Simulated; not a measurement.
## Polymorphs of HWCl₆

These are results of DFT PBE, scalar-relativistic, plane waves, PAW, not measurements. All cells share a 420 eV cutoff and Γ-centred k meshes spaced at most about 0.3 Å⁻¹ (about 0.25 or finer for metals, 2π included). Spin is collinear.

Energies over the elements count from the elements' standard structures at the same level (Cl₂, H₂ as molecules), with no fitted energy shifts.

These are static total energies at zero pressure. Only the structures computed here compete, so a lower one can exist. No dispersion correction is applied, so the spacing and binding between layers, chains or molecules are poorly described (P-1, I4/m, R-3m), and this can change margins and order among such cells. Spin–orbit coupling, which can matter for W, is left out. Kohn–Sham gaps at this level usually fall short of measured ones. With hydrogen, zero-point motion can shift formation energies by some tens of meV/atom. Another magnetic order may lie lower.

Invented guesses were relaxed alike, and ends that match in structure, energy and magnetic state were merged. ΔE counts from the first row. Coordination counts Cl or H atoms around W (for each partner element, those within 1.25 times its shortest distance or 1.15 times the sum of covalent radii, where it is the nearest in units of that sum or under 1.3). The ends were matched against large subsets of the Crystallography Open Database and the Materials Project, so a missing match doesn't prove that a structure is unreported.

| # | reached from | type and space group | atoms | Å³/atom | coordination | ΔE (meV/atom) | gap on mesh (eV) | moments | in databases |
| --- | --- | --- | --- | --- | --- | --- | --- | --- | --- |
| 1 | a cell proposed by chemical analogy | P-1 (No. 2) | 8 | 31.6 | W 6 | 0 | 0.00 | parallel, 0.5 μB | no match |
| 2 | a cell proposed by chemical analogy | I4/m (No. 87) | 8 | 33.3 | W 6 | 142 | 0.00 | parallel, 0.6 μB | no match |
| 3 | KAuF6 type (R-3m) | R-3m (No. 166) | 8 | 34.6 | W 6 | 245 | 1.63 | parallel, 0.9 μB | no match |

The lowest: Space group P-1 (No. 2), triclinic, a = 6.408 Å, b = 6.773 Å, c = 7.026 Å, α = 66.4°, β = 66.8°, γ = 72.3°. H has 2 Cl at 1.57 Å; W has 6 Cl at 2.31–2.44 Å; Cl on its first site has 1 H at 1.57 Å and 1 W at 2.44 Å; Cl on its second site has 1 W at 2.31 Å; Cl on its third site has 1 W at 2.31 Å. Its energy over the elements is −0.77 eV/atom. Whether it is stable depends on the other phases of the system, which aren't compared here. An observed structure of this formula, if there is one, may be missing.

```yaml
crystal:
  lattice:
    - [6.40822, 0.00000, 0.00000]
    - [2.05471, 6.45375, 0.00000]
    - [2.77121, 2.07343, 6.11462]
  atoms:
    - { symbol: H, position: [0.50000, 0.00000, 0.00000] }
    - { symbol: W, position: [0.00000, 0.00000, 0.00000] }
    - { symbol: Cl, position: [0.74191, 0.00298, 0.82024] }
    - { symbol: Cl, position: [0.25809, 0.99702, 0.17977] }
    - { symbol: Cl, position: [0.17695, 0.25734, 0.68661] }
    - { symbol: Cl, position: [0.82305, 0.74266, 0.31339] }
    - { symbol: Cl, position: [0.25481, 0.72272, 0.87355] }
    - { symbol: Cl, position: [0.74519, 0.27728, 0.12645] }
```

The second: Space group I4/m (No. 87), tetragonal, a = 8.167 Å, c = 7.980 Å. H has 2 Cl at 1.54 Å; W has 4 Cl at 2.30 Å and 2 Cl at 2.45 Å; around Cl on a site of symmetry 4 lie 1 H at 1.54 Å and 1 W at 2.45 Å; around Cl on a site of symmetry m lies 1 W at 2.30 Å. Counting Cl or H atoms around W, the first and the second both have W 6. Cells relaxed within their symmetry can be saddle points.

```
H W Cl
1.0
    -4.08335    4.08335    3.98998
     4.08335   -4.08335    3.98998
     4.08335    4.08335   -3.98998
H W Cl
1 1 6
Direct
  0.50000 0.50000 0.00000
  0.00000 0.00000 0.00000
  0.30761 0.30761 0.00000
  0.69239 0.69239 0.00000
  0.92797 0.72758 0.65556
  0.72758 0.07203 0.79961
  0.27242 0.92797 0.20039
  0.07203 0.27242 0.34444
```

Some types were kept out of the candidates beforehand, so the set may lack a known form.
